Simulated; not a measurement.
# LuSb: the cost of one run

Method: DFT PBE, scalar-relativistic, plane waves, PAW.

1 further run of the same task is left out (it didn't finish).

### 1 The system as given

Symmetry: F-43m, No. 216, cubic system. Conventional cell: a = 6.843 Å, b = 6.843 Å, c = 6.843 Å, α = 90.00°, β = 90.00°, γ = 90.00°. Lu (site symmetry -43m) is surrounded by 4 Sb at 2.96 Å. Around Sb (site symmetry -43m) lie 4 Lu at 2.96 Å.

As a file:

```cif
data_structure
_symmetry_space_group_name_H-M 'P 1'
_symmetry_Int_Tables_number 1
_cell_length_a 4.8387
_cell_length_b 4.8387
_cell_length_c 4.8387
_cell_angle_alpha 60.000
_cell_angle_beta 60.000
_cell_angle_gamma 60.000
_cell_volume 80.11
loop_
_atom_site_label
_atom_site_type_symbol
_atom_site_fract_x
_atom_site_fract_y
_atom_site_fract_z
_atom_site_occupancy
Lu1 Lu 0.00000 0.00000 0.00000 1
Sb1 Sb 0.25000 0.25000 0.25000 1
```

An earlier run at PBE left this cell at 40.054 Å³/atom and 0.00 GPa (10×10×10 mesh).

Volume factors to run: 0.980, 1.020, 0.960, 1.040, 1.070, 1.100, 0.945.

### 2 Volume × 0.980

input.yaml

```yaml
crystal:
  lattice:
    - [0.0, 3.3985244479, 3.3985244479]
    - [3.3985244479, 0.0, 3.3985244479]
    - [3.3985244479, 3.3985244479, 0.0]
  atoms:
    - { symbol: Lu, position: [0.0, 0.0, 0.0] }
    - { symbol: Sb, position: [0.25, 0.25, 0.25] }
basis:
  ecutwfc: 420
  ecutrho_ratio: 4
kpoints:
  mp_grid: { grid: [10, 10, 10] }
hamiltonian:
  xc: pbe
scf:
  occupations: { method: gaussian, width: 0.05 }
output:
  forces: true
  stress: true
  eigenvalues: true
```

Command:

```console
> dft run input.yaml --threads 2 --pin off --max-ram 2662MiB --backend cpu --events-out ev --progress --plain --runs-dir out
```

Q: Estimate wall time and peak memory on 2 threads of Arm Neoverse V2, shared host.

About 4.5 s, with a peak of 0.41 GiB.
